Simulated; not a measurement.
The cell is an ordered 8-atom cell of B4SbP3 on the zincblende lattice (I-42m); cell and atoms were relaxed with r2SCAN. Around P lie 4 B at 2.00 Å; around B lie 3 P at 1.96–2.00 Å and 1 Sb at 2.21 Å; around P lie 4 B at 1.96 Å; around Sb lie 4 B at 2.21 Å.

Space group I-42m (No. 121). a = 4.712 Å, b = 4.712 Å, c = 9.393 Å, α = 90.00°, β = 90.00°, γ = 90.00°
```tsv
atom	site	symmetry	x	y	z
P	4d	-4..	0.5000	0.0000	0.2500
B	8i	..m	0.2732	0.7268	0.1329
P	2b	-42m	0.5000	0.5000	0.0000
Sb	2a	-42m	0.0000	0.0000	0.0000
```

The questions ask for values computed with a plane-wave code on this geometry. Simulation only: spin-unpolarised, and no claim that this is the phase found in nature.

Given (8×8×8 mesh): The PBE gap is indirect, 1.00 eV (Γ to Γ–M (0.40 of the way from Γ)), below the direct gap of 1.09 eV at Γ.

Task: What does r2SCAN give for the gap (8×8×8 mesh)?

Result: r2SCAN gives an indirect gap of 1.15 eV, from Γ to Γ–M (0.37 of the way from Γ); the least direct gap is 1.23 eV at Γ. The gap differs by +0.15 eV from PBE's.

Task: What does HSE06 give for the gap (4×4×4 mesh)?

Result: HSE06 gives an indirect gap of 1.66 eV, from Γ to Γ–M (0.37 of the way from Γ); the least direct gap is 1.73 eV at Γ. The gap differs by +0.66 eV from PBE's.

Task: What does PBE0 give for the gap (4×4×4 mesh)?

Result: The PBE0 gap is indirect, 2.33 eV (Γ to Γ–M (0.37 of the way from Γ)), below the direct gap of 2.41 eV at Γ. The gap differs by +1.33 eV from PBE's.

No spin-orbit coupling is included; it can move band edges with weight on the heavy atoms by tenths of an eV.

Where an edge lies off the special points, it is a point of the mesh or the k point where a search put PBE's edge or least direct gap, reused for the other functionals, whose own edges may lie a little apart; PBE's own value is read along its path and can be a few hundredths of an eV high.

The meshes of the hybrids are coarse, so their gaps aren't converged to the digits shown.

Wall-clock times with 8 atoms in the input: PBE band structure, 15 s; r2SCAN single point, 22 s; PBE relaxation, 70 s; r2SCAN relaxation, 72 s; HSE06 single point, 2.3 min; PBE0 single point, 2.4 min. They ran on 4 threads of Arm Neoverse N1. Launch command: `dft run input.yaml --threads 4 --pin off --max-ram 6451MiB --backend cpu --events-out ev --progress --plain --runs-dir out`. The times give a sense of scale, and aren't a controlled comparison. The hosts were shared, and the program was a development build.
